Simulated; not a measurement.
**Settings compared: TiC**

The input file (plane waves):

```yaml
crystal:
  lattice:
    - [2.538597, 0.0, 0.0]
    - [0.0, 2.538597, 0.0]
    - [0.0, 0.0, 3.631769]
  atoms:
    - { symbol: Ti, position: [0.0, 0.0, 0.0] }
    - { symbol: C, position: [0.5, 0.5, 0.5] }
  symmetry: { tolerance: 0.0003 }
kpoints:
  mp_grid: { grid: [7, 7, 5], shift: [0, 0, 0] }
magnetization:
  spin_polarized: false
scf:
  occupations: { method: fermi_dirac }
hamiltonian:
  pseudopotentials: { kind: paw }
  xc: pbe
basis:
  ecutwfc: 420
output:
  forces: true
  stress: true
  eigenvalues: true
  write_density: true
  write_potential: true
  elf: true
  volumetric_format: npy
relax:
  max_steps: 40
  cell: {}
```

The command:

```bash
dft run input.yaml --threads 1 --pin off --max-ram 2560MiB --backend cpu --events-out ev --progress --plain --runs-dir out
```

Origin of the cell: a known structure type with other elements, at an estimated volume, so it need not be a known compound.

The smearing width isn't typed, so it takes its default of 0.1 eV.

Output of this run (shortened):

```
Pseudopotentials: kind: paw
Pseudopotential: Ti, paw, valence charge 12, recommended cutoff 420 eV (normal), Ti.paw
Pseudopotential: C, paw, valence charge 4, recommended cutoff 420 eV (normal), C.paw
Functional definition: PBE
  exchange = pbe_x(kappa = kappa, mu = beta*pi^2/3)
  correlation = pbe_c(beta = beta)
Crystal: 2 atoms, lattice volume = 23.405 Å³
Basis set: ecut = 420 eV, 477 PW (Γ), exchange–correlation on 36×36×50 points (8 copies of the dense FFT grid, shifted against one another)
Bands: 12, of which v1, the nominal top of the filled ones, is band 8 counted from 1 (7 counted from 0)
Symmetry: 16 space group operations
Space group: P4/mmm (ITA 123), of the structure as read, at distance tolerance 8.6e-4 Å
k-points: 30 of 245
[… 4 lines left out …]
Initial density: superposition of atomic densities (neutral atoms: chi_scale 0, normalization atom), corrected by the library's trained network
Functional: x = pbe(κ = 0.804, μ = 0.219515), c = pbe(β = 0.066725)
SCF iter   1: F=—  HF=-2748.915486 eV  Δρ=9.44e-3  dr2=2.01e-2
SCF iter   2: F=—  HF=-2748.913883 eV  Δρ=5.96e-3  dr2=9.39e-3
SCF iter   3: F=—  HF=-2748.912932 eV  Δρ=4.19e-4  dr2=3.79e-5
SCF iter   4: F=—  HF=-2748.912912 eV  Δρ=1.41e-4  dr2=3.32e-6
SCF iter   5: F=—  HF=-2748.912912 eV  Δρ=4.97e-5  dr2=3.81e-7
SCF iter   6: F=-2748.912912 eV  HF=-2748.912912 eV  Δρ=1.14e-5  dr2=1.80e-8
relax step   1: F+E_penalty+E_count = -2748.912912 eV  Δ(F+E_penalty+E_count) = +0.000e0 eV  max|allowed force component| = 0.0 eV/Å  Δτ_max = 0.0000 Å  P = -23.072 GPa  Ω = 23.405 Å³  (6 SCF […]
relax step   2: F+E_penalty+E_count = -2749.338660 eV  Δ(F+E_penalty+E_count) = -4.257e-1 eV  max|allowed force component| = 0.0 eV/Å  Δτ_max = 0.0000 Å  P = -18.856 GPa  Ω = 22.224 Å³  energ […]
relax step   3: F+E_penalty+E_count = -2749.679826 eV  Δ(F+E_penalty+E_count) = -3.412e-1 eV  max|allowed force component| = 0.0 eV/Å  Δτ_max = 0.0000 Å  P = -12.236 GPa  Ω = 21.110 Å³  energ […]
relax step   4: F+E_penalty+E_count = -2749.904836 eV  Δ(F+E_penalty+E_count) = -2.250e-1 eV  max|allowed force component| = 0.0 eV/Å  Δτ_max = 0.0000 Å  P = -3.923 GPa  Ω = 20.144 Å³  energy […]
relax step   5: F+E_penalty+E_count = -2749.967728 eV  Δ(F+E_penalty+E_count) = -6.289e-2 eV  max|allowed force component| = 0.0 eV/Å  Δτ_max = 0.0000 Å  P = -9.580 GPa  Ω = 20.813 Å³  energy […]
relax step   6: F+E_penalty+E_count = -2749.997815 eV  Δ(F+E_penalty+E_count) = -3.009e-2 eV  max|allowed force component| = 0.0 eV/Å  Δτ_max = 0.0000 Å  P = +2.833 GPa  Ω = 19.600 Å³  energy […]
relax step   7: F+E_penalty+E_count = -2750.000262 eV  Δ(F+E_penalty+E_count) = -2.447e-3 eV  max|allowed force component| = 0.0 eV/Å  Δτ_max = 0.0000 Å  P = -0.107 GPa  Ω = 19.847 Å³  energy […]
relax step   8: F+E_penalty+E_count = -2750.000279 eV  Δ(F+E_penalty+E_count) = -1.727e-5 eV  max|allowed force component| = 0.0 eV/Å  Δτ_max = 0.0000 Å  P = +0.000 GPa  Ω = 19.837 Å³  energy […]
relax step   9: F+E_penalty+E_count = -2749.999314 eV  Δ(F+E_penalty+E_count) = +9.646e-4 eV  max|allowed force component| = 0.0 eV/Å  Δτ_max = 0.0000 Å  P = -0.029 GPa  Ω = 19.837 Å³  stress off target by 2.22e-1 GPa […]
relax step  10: F+E_penalty+E_count = -2749.999331 eV  Δ(F+E_penalty+E_count) = -1.700e-5 eV  max|allowed force component| = 0.0 eV/Å  Δτ_max = 0.0000 Å  P = +0.000 GPa  Ω = 19.836 Å³  energy […]
relax step  11: F+E_penalty+E_count = -2749.999319 eV  Δ(F+E_penalty+E_count) = +1.239e-5 eV  max|allowed force component| = 0.0 eV/Å  Δτ_max = 0.0000 Å  P = -0.000 GPa  Ω = 19.836 Å³  stress off target by 1.59e-2 GPa […]
SCF 11 converged in 8 iterations: F = -2749.999319 eV  dr2 = 3.53e-16
basis re-selected at this cell: Δ(F+E_penalty+E_count) = +1.239e-5 eV, ΔP = -0.000 GPa vs the last step (what re-selecting the basis moved, of the pressure what is left beyond the Pulay corre […]
SCF converged after 8 iterations
Free energy (F): -2749.999319 eV
Harris-Foulkes:  -2749.999319 eV  (|F-HF|=0.00e0)
Internal energy: -2749.936538 eV  (E = F + TS)
E sigma→0 (E₀):  -2749.967929 eV
Entropy (-TS):   -0.062781 eV (-31.390 meV/atom)
Fermi energy:    15.646515 eV
--- Per-component energies (eV) ---
  E_band       = -97.448699
  E_kinetic    = 361.078607
  E_local      = -751.461922  (includes V_loc(G=0)·N_el)
  E_nonlocal   = 34.502443
  E_hartree    = 309.024398
  E_xc         = -146.523645
  E_vxc        = -182.941013  (∫ρ·V_xc dr)
  E_paw        = -1146.114762  (= ΣΔE_a)
  E_vpaw       = -176.675741  (= ΣTr[D̂ρ^β])
  E_aug_tail   = 0.000130  (compensation charges beyond the density's cutoff)
  E_ewald      = -1410.441788
  E_smearing   = -0.062781  (= −TS)
  Σ components = -2749.999319   (vs F -2749.999319, Δ=0.00e0)
--- Forces (eV/Å), atoms counted from 1 ---
  atom   1  Ti    -0.000000    -0.000000     0.000000
  atom   2  C      0.000000     0.000000     0.000000
  max |Σ_I F_I| component: 0.0 eV/Å
--- Stress (GPa, compression-positive) ---
       -0.008235       0.000000      -0.000000
        0.000000      -0.008235       0.000000
       -0.000000       0.000000       0.015887
  P = ⅓ Tr σ = -0.0002 GPa (-0.002 kbar)
--- Relaxed structure (9 steps of the walk, 9 accepted, 2 SCFs on fresh bases) ---
  F+E_penalty+E_count = -2749.999319 eV   max|allowed force component| = 0.0 eV/Å   (the final SCF, on the basis selected at the relaxed cell)
  cell:  # Å, volume = 19.8360 Å³
    - [2.618032, 0.0, 0.0]
    - [0.0, 2.618032, 0.0]
    - [0.0, 0.0, 2.894034]
  atoms:
    - { symbol: Ti, position: [0.0, 0.0, 0.0] }
    - { symbol: C, position: [0.5, 0.5, 0.500000] }
```

The same input was run again with these changes:

1. `scf.mixing.algorithm` default → broyden; `scf.mixing.beta` default → 0.9
2. `scf.algorithm` default → density_mixing
3. `scf.occupations.method` fermi_dirac → gaussian; `scf.occupations.width` default → 0.1
4. `magnetization` { spin_polarized: false } → default; `crystal.atoms[0].spin` default → 2.0; `scf.max_iter` default → 60; typed moments: Ti1 2

```csv
run,end,SCF iterations,volume (Å³/atom),max force component (eV/Å),moment (μB),ΔE(σ→0) (meV/atom)
base,converged,68,9.92,0.000,–,0
1,converged,60,9.92,0.000,–,0.00
2,converged,68,9.92,0.000,–,0.00
3,converged,68,9.91,0.000,–,1.42
4,input refused,0,–,–,–,–
```

Energies are compared only where functional, datasets, charge and starting cell are the same.

Caveats of the base run: no moments, though an odd count or open d shells may carry them; the k mesh is coarse if the cell is a metal; the relaxation held the start's symmetry, so the end may be a saddle point.

The base run took 10 s on 1 thread of Arm Neoverse V1, on a shared host, peak memory 0.28 GiB, from the program's own first density.
